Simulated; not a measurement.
A trial cell of ZrHg₃, before relaxation:

```yaml
crystal:
  lattice:
    - [7.07907, 0.00000, 0.00000]
    - [-3.53953, 6.13065, 0.00000]
    - [0.00000, 0.00000, 5.52259]
  atoms:
    - { symbol: Zr, position: [0.66667, 0.33333, 0.25000] }
    - { symbol: Zr, position: [0.33333, 0.66667, 0.75000] }
    - { symbol: Hg, position: [0.17746, 0.35493, 0.25000] }
    - { symbol: Hg, position: [0.17746, 0.82254, 0.25000] }
    - { symbol: Hg, position: [0.64507, 0.82254, 0.25000] }
    - { symbol: Hg, position: [0.35493, 0.17746, 0.75000] }
    - { symbol: Hg, position: [0.82254, 0.17746, 0.75000] }
    - { symbol: Hg, position: [0.82254, 0.64507, 0.75000] }
```

Theory: DFT PBE, scalar-relativistic, plane waves, PAW. Cutoff 420 eV, Gaussian smearing, Γ-centred meshes. Cell and atoms relax first on a coarse mesh, the cell is then made exact in the group found at 0.06 to 0.08 Å, and last on a converged mesh; the steps can't lower the symmetry of their start. No spin polarisation.

A guess keeps its type if space group and coordination stay and the shape of the cell changes little (axis ratios within about 15 %, angles within 6°); the volume may change.

Q: Does it keep its structure type, or change into something else?

A: It keeps its type. The symmetry stays P6_3/mmc (No. 194). The end has the Ni3Sn (D0_19) type. The volume per atom shrinks by 27.2 %, from 30.0 to 21.8 Å³. The shortest distance goes from 3.31 Å (Hg–Hg) to 3.05 Å (Zr–Hg). The ratio c/a of the conventional cell changes by a factor of 0.97. Counting neighbours within 15 % of an atom's shortest distance, the start has Hg 12, Zr 12 and the end Hg 12, Zr 12.

Formation energies are uncorrected and refer to the elements' standard structures at the same level. The references include crystalline Hg.

Q: At what energy does it end?

A: −0.07 eV/atom. A negative formation energy is needed for stability but isn't enough: competing phases decide.

The last run used a 6×6×6 mesh for its 8-atom cell and Gaussian smearing of 0.10 eV. These runs have no spin–orbit coupling, which can matter for Hg. Symmetry constrained the relaxation, so the result can be a saddle point.

Wall time of the runs with 8 atoms in the input, where recorded: PBE single point, 61 s; PBE cell relaxation (2 runs), 67 s to 2.7 min each. They ran on one thread of Intel Xeon Platinum 8259CL (Skylake/Cascade Lake). Launch command: `dft run input.yaml --threads 1 --pin off --max-ram 2560MiB --backend cpu --events-out ev --progress --plain --runs-dir out`. Each time covers all that its run computed. The hosts were shared, and the program was a development build.
